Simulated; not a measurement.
Method: DFT PBE, scalar-relativistic, plane waves, PAW, and for the lanthanide a 4f-in-core norm-conserving potential. Settings: cutoff 660 eV, Γ-centred meshes spaced at most about 0.3 Å⁻¹, and about 0.25 Å⁻¹ or finer for metals (2π included), Gaussian smearing. No spin polarisation.

Each guess is relaxed in cell and atoms at zero pressure, on a coarse mesh first where it starts far from rest and then on a converged one. The steps can't lower the symmetry of the start, but it can rise. Energies are static (0 K, no zero-point motion).

Two unrelaxed guesses for NdC2:

Guess 1.

```xyz
3
Lattice="3.5217 0.0000 0.0000 -1.7608 3.0499 0.0000 0.0000 0.0000 5.0920" Properties=species:S:1:pos:R:3 pbc="T T T"
Nd    0.0000    0.0000    0.0000
C     0.0000    0.0000    3.3280
C     0.0000    0.0000    1.7640
```

Guess 2.

```xyz
3
Lattice="2.1950 -2.9939 0.0000 2.1950 2.9939 0.0000 0.0000 0.0000 3.6702" Properties=species:S:1:pos:R:3 pbc="T T T"
Nd    2.1950    0.0000    0.0000
C     2.1950    2.3767    1.8351
C     2.1950   -2.3767    1.8351
```

Question: Do they relax into the same structure? If not, which is lower?

Answer: No. Guess 2 ends lower, by 1.24 eV/atom. Guess 1: P6/mmm at 18.2 Å³/atom → P6/mmm at 35.6 Å³/atom; Guess 2: Cmmm at 16.1 Å³/atom → Cmmm at 14.4 Å³/atom. Counting C atoms around Nd (those within 1.25 times the shortest such distance or 1.15 times the sum of covalent radii, 1.27 where that leaves under three), the end of guess 1 has Nd 2 and the end of guess 2 has Nd 12. The end of guess 1 and the end of guess 2 both hold C–C pairs. End of guess 1. Conventional cell: a = 4.484 Å, c = 6.126 Å. Nd has 2 C at 2.43 Å; C is surrounded by 1 C at 1.26 Å and 1 Nd at 2.43 Å. End of guess 2. Conventional cell: a = 4.615 Å, b = 5.619 Å, c = 3.336 Å. Around Nd lie 4 C at 2.73 Å and 8 C at 2.92 Å; C has 1 C at 1.29 Å, 2 Nd at 2.73 Å, 2 C at 2.76 Å and 4 Nd at 2.92 Å.

Ends held by symmetry can be saddle points. Neither end is the lowest form computed: that has the CaC2 type, space group I4/mmm (No. 139) and lies 264 meV/atom below the better end. Even the lowest of the cells shown lies +0.14 eV/atom against the elements. In Cmmm, P6/mmm an odd number of valence electrons (the lanthanide is held trivalent, its 4f shell in the core) allows no gap without spin; another valence of the lanthanide, a larger cell or a magnetic state could open one. Some types were kept out of the candidates beforehand, so the set may lack a known form.

The lanthanide is trivalent by construction, without f bands, f moments or other valences. The reference runs of the other elements, and any phases without the lanthanide, used 420 eV, which shifts energies against them by under 10 meV/atom. The lanthanide's reference is the lowest of its hcp, dhcp and fcc cells.
